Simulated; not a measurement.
Input

```yaml
crystal:
  lattice:
    - [14.0, 0.0, 0.0]
    - [0.0, 14.4, 0.0]
    - [0.0, 0.0, 14.8]
  atoms:
    - { symbol: Bi, position: [0.5, 0.5, 0.5], spin: 5.0 }
  symmetry: { detect: false, time_reversal: true }
hamiltonian:
  xc: revpbe
  pseudopotentials:
    kind: paw
    paw:
      Bi: "pseudopotentials/Bi.paw"
basis:
  ecutwfc: 420
  fft_grid_basis: typed
kpoints:
  mp_grid: { grid: [1, 1, 1], shift: [0, 0, 0] }
magnetization:
  spin_polarized: true
scf:
  occupations: { method: fermi_dirac, width: 0.01 }
output:
  write_density: true
  write_potential: true
  elf: true
  volumetric_format: npy
```

Output

```
Engine: dft, x86_64-unknown-linux-gnu
Pseudopotentials: kind: paw
Pseudopotential: Bi, paw, valence charge 15, recommended cutoff 420 eV (normal) 
Functional definition: revPBE
  parameter kappa = 1.245
  parameter beta = 0.06672455060314922
  exchange = pbe_x(kappa = kappa, mu = beta*pi^2/3)
  correlation = pbe_c(beta = beta)
Crystal: 1 atoms, lattice volume = 2983.680 Å³
Basis set: ecut = 420 eV, 58327 PW (Γ)
Bands: 14, of which v1, the nominal top of the filled ones, is band 8 counted from 1 (7 counted from 0)
Symmetry: 1 space group operations
k-points: 1
Non-local potential: Bi, projectors of the file, l = 0: 2, l = 1: 2, l = 2: 2, l = 3: 2
PAW form: soft (Blöchl's): semilocal exchange-correlation on the pseudo side does not see the compensation charge
PAW frozen core: Bi, regenerated for the run's functional, and the local potential with it (the file was generated under x = pbe(κ = 0.804, μ = 0.2195149727645171), c = pbe(β = 0.06672455060314922))
PAW one-centre angular grid: Bi, 590 points (default); XC on 64 Gauss nodes
Initial density: superposition of atomic densities (neutral atoms: chi_scale 0, normalization atom)
Starting moments: Σ|m| = 5 μB on 1 of 1 site
Initial wavefunctions: pseudopotential atomic-orbital guess
Functional: x = revpbe(κ = 1.245, μ = 0.2195149727645171), c = pbe(β = 0.06672455060314922)
iter 1 solved again at ethr=8.70e-5 eV; its pass at ethr=3.10e-3 eV (dr2=1.31e-2 eV) is discarded
SCF iter   1: F=—  HF=-12403.188314 eV  |F-HF|=—  |Δ(HF+E_count)|=         —  Δρ=1.78e-2 (↑1.75e-2 ↓1.78e-2)  dr2=1.64e-2  dr2_m=8.52e0  M=3.000 μB ∫|m|=3.000 μB  β_m=0.30  ethr=8.70e-5  ⟨swp⟩=2.5  Hψ=276  notcnv=0
eigensolver tolerance schedule calibrated: the retry pair's looser diagonalisation under-reported the residual by θ = 0.20 (0.13/decade); ethr = c·dr2/N_el runs at the constant in force after the calibration composes with the one it found (an armed cap, an earlier calibration), c = 5.7e-2
spin=Collinear: Resta preconditioning applied to the charge; magnetization (m = ρ↑ − ρ↓) channel mixes plain (no charge-response kernel on spin).
SCF iter   2: F=—  HF=-12404.348386 eV  |F-HF|=—  |Δ(HF+E_count)|=    1.16e0  Δρ=1.25e-2 (↑1.25e-2 ↓1.25e-2)  dr2=3.40e-3  dr2_m=4.29e0  M=3.000 μB ∫|m|=3.000 μB  β_m=0.30  ethr=6.29e-5  ⟨swp⟩=4.0  Hψ=76  notcnv=0
spin-set hold released at iteration 2 (site moments show no strong build): the magnetisation degrees of freedom join the quasi-Newton model from the next iteration; the mixer history was kept
SCF iter   3: F=—  HF=-12404.930522 eV  |F-HF|=—  |Δ(HF+E_count)|=   5.82e-1  Δρ=8.92e-3 (↑8.92e-3 ↓8.87e-3)  dr2=2.34e-4  dr2_m=2.16e0  M=3.000 μB ∫|m|=3.000 μB  β_m=0.06  ethr=1.30e-5  ⟨swp⟩=6.5  Hψ=91  notcnv=0
SCF iter   4: F=—  HF=-12405.138184 eV  |F-HF|=—  |Δ(HF+E_count)|=   2.08e-1  Δρ=7.19e-3 (↑7.19e-3 ↓7.11e-3)  dr2=3.37e-4  dr2_m=1.40e0  M=3.000 μB ∫|m|=3.000 μB  β_m=0.32  ethr=8.97e-7  ⟨swp⟩=6.0  Hψ=91  notcnv=0
SCF iter   5: F=—  HF=-12405.502118 eV  |F-HF|=—  |Δ(HF+E_count)|=   3.64e-1  Δρ=1.49e-3 (↑1.49e-3 ↓1.44e-3)  dr2=4.26e-4  dr2_m=5.86e-2  M=3.000 μB ∫|m|=3.000 μB  β_m=0.54  ethr=8.97e-7  ⟨swp⟩=7.5  Hψ=123  notcnv=0
SCF iter   6: F=—  HF=-12405.519331 eV  |F-HF|=—  |Δ(HF+E_count)|=   1.72e-2  Δρ=4.69e-5 (↑4.69e-5 ↓3.14e-5)  dr2=2.80e-5  dr2_m=3.06e-5  M=3.000 μB ∫|m|=3.000 μB  β_m=0.72  ethr=8.97e-7  ⟨swp⟩=6.5  Hψ=86  notcnv=0  defer=4
SCF iter   7: F=—  HF=-12405.519434 eV  |F-HF|=—  |Δ(HF+E_count)|=   1.03e-4  Δρ=1.25e-5 (↑1.25e-5 ↓7.19e-6)  dr2=5.34e-6  dr2_m=1.83e-6  M=3.000 μB ∫|m|=3.000 μB  β_m=0.75  ethr=1.07e-7  ⟨swp⟩=3.0  Hψ=60  notcnv=0  defer=4
SCF iter   8: F=—  HF=-12405.519440 eV  |F-HF|=—  |Δ(HF+E_count)|=   5.58e-6  Δρ=1.90e-6 (↑1.90e-6 ↓1.04e-6)  dr2=1.55e-7  dr2_m=2.31e-8  M=3.000 μB ∫|m|=3.000 μB  β_m=0.74  ethr=2.04e-8  ⟨swp⟩=4.0  Hψ=58  notcnv=0  defer=4
SCF iter   9: F=—  HF=-12405.519440 eV  |F-HF|=—  |Δ(HF+E_count)|=   1.28e-7  Δρ=4.51e-7 (↑4.51e-7 ↓1.94e-7)  dr2=2.00e-9  dr2_m=2.39e-9  M=3.000 μB ∫|m|=3.000 μB  β_m=0.87  ethr=3.83e-10  ⟨swp⟩=16.0  Hψ=200  notcnv=0
iter 10 met the thresholds in force, and the SCF goes on: an eigenvalue changes by 1.72 meV, over its tolerance of 0.50 meV (output.eigenvalues, Limitations)
SCF iter  10: F=-12405.519440 eV  HF=-12405.519440 eV  |F-HF|=2.18e-10  |Δ(HF+E_count)|=   2.36e-8  Δρ=4.24e-8 (↑4.24e-8 ↓2.09e-8)  dr2=1.09e-11  dr2_m=2.58e-11  M=3.000 μB ∫|m|=3.000 μB  β_m=0.93  ethr=7.66e-12  ⟨swp⟩=10.5  Hψ=142  notcnv=0
SCF iter  11: F=-12405.519440 eV  HF=-12405.519440 eV  |F-HF|=0.00e0  |Δ(HF+E_count)|=  2.20e-10  Δρ=4.72e-9 (↑4.72e-9 ↓4.68e-9)  dr2=4.06e-12  dr2_m=2.04e-14  M=3.000 μB ∫|m|=3.000 μB  ethr=1.00e-12  ⟨swp⟩=6.5  Hψ=128  notcnv=0
SCF 1 converged in 11 iterations: F = -12405.519440 eV  dr2 = 4.06e-12
iteration 11: the least curvature of the free energy that was read at this close is 0.811 (0.982 in the run's own bands): not negative
WARN: The output density's exchange-correlation potential varies sharply where the density is thin. Do not read a vacuum level from v_tot or v_xc, or from such a field of the output density. On a cell that repeats whose density bears no net charge and no dipole along the vacuum's axis use v_es (v_loc + v_h of the components); under efield.dipole_correction with no amplitude use v_es + v_field, which holds any external_charges[].barrier, or the levels of the report's work_function block, which leave it out; under a non-zero efield.amplitude the vacuum is tilted and has no level; on a cell that repeats and bears such a dipole with no correction it is tilted too, and efield.dipole_correction with no amplitude gives each side of its ramp a level where efield: is served; in a cell that repeats whose density bears a net charge (total_charge, or a fill off its count) it is curved and has none; of a slab under crystal.periodic whose density bears no net charge use v_es, which has a level on each side, short of where the two are joined; of another it falls or rises all the way out and has none; of a slab beside external_charges read slab_vacuum_level instead, which it has where they leave it neutral. The grid or the basis barely resolves most such structure, and the values can differ between equally converged runs; as a rule a tighter scf.convergence.dr2_threshold does not remove it. Where the density itself ripples (under the LDA too) a higher basis.ecutwfc lessens it. The files hold the spikes' plane waves up to the density's cutoff. Files: v_tot_of_output_density and the like, and their columns of v_z.tsv (output.write_potential); v_xc_of_output_density and the like, and their columns of v_comp_z.tsv (output.write_potential_components). Measured: with its Gaussian average of σ = 0.25 Å subtracted twice, the exchange-correlation potential is over 0.1 eV at 18046 of the grid points where the equally averaged density (valence and model cores) is under 1e-3 e/Å³, and 4.48 eV at the most among them, at an averaged density of 1.4e-4 e/Å³. The input density's (outcome.potential() and, of a run that writes arrays, v_tot and v_xc) is over 0.1 eV, so measured, at 17973 points of its own thin density, 4.48 eV at the most. See output.write_potential in the manual, Limitations
SCF converged after 11 iterations
an eigenvalue changed by more than its tolerance at an iteration that met the thresholds in force, so the SCF went on 1 time: the last check found none over its tolerance
Magnetization: 3.0000 μB (9.0000 up, 6.0000 down)
Absolute magnetization: 3.0256 μB (∫|ρ↑−ρ↓|, with the PAW one-centre terms)
Spin contamination: 0.0017 ħ² per cell (⟨S²⟩ above its minimum at these occupations)
Per-site moments (μB) at R_I (Å): [(2.999940645818848, 5.775)]
Free energy (F): -12405.519440 eV
Harris-Foulkes:  -12405.519440 eV  (|F-HF|=0.00e0)
Internal energy: -12405.519440 eV  (E = F + TS)
E sigma→0 (E₀):  -12405.519440 eV
Fermi energy:    -4.027463 eV
--- Per-component energies (eV) ---
  E_band       = -308.744616
  E_kinetic    = 301.555766
  E_local      = -3504.140021  (includes V_loc(G=0)·N_el)
  E_nonlocal   = 558.999325
  E_hartree    = 1381.233556
  E_xc         = -149.955483
  E_vxc        = -141.758783  (∫ρ·V_xc dr)
  E_paw        = -10674.233414  (= ΣΔE_a)
  E_vpaw       = -285.867629  (= ΣTr[D̂ρ^β])
  E_aug_tail   = -0.000419  (compensation charges beyond the density's cutoff)
  E_ewald      = -319.019804
  E_core_change = 0.041055  (= ΣΔE_core)
  E_smearing   = -0.000000  (= −TS)
  E_closure    = 0.000000  (closes the sum)
  Σ components = -12405.519440   (vs F -12405.519440, Δ=0.00e0)
--- Band table (eV) ---
  k-point 0 ↑: bands = ["-26.7463", "-26.7463", "-26.7463", "-26.7463", "-26.7463", "-14.7232", "-4.9779", "-4.9779", "-4.9779", "-0.6746", "0.3658", "0.3801", "0.3943", "0.4267"]
  k-point 0 ↓: bands = ["-26.4546", "-26.4546", "-26.4546", "-26.4546", "-26.4546", "-13.0830", "-3.0771", "-3.0770", "-3.0768", "0.0355", "0.6832", "0.8143", "0.8367", "0.8565"]
```

Command:

```sh
dft run input.yaml --threads 4 --pin off --max-ram 8192MiB --backend cpu --events-out ev --progress --plain --runs-dir out
```

On 4 threads of Intel(R) Xeon(R) Platinum 8488C (Sapphire Rapids) (shared host) this took about 16 s of wall time and 52 s of CPU time, with 1.7 GiB at the peak.
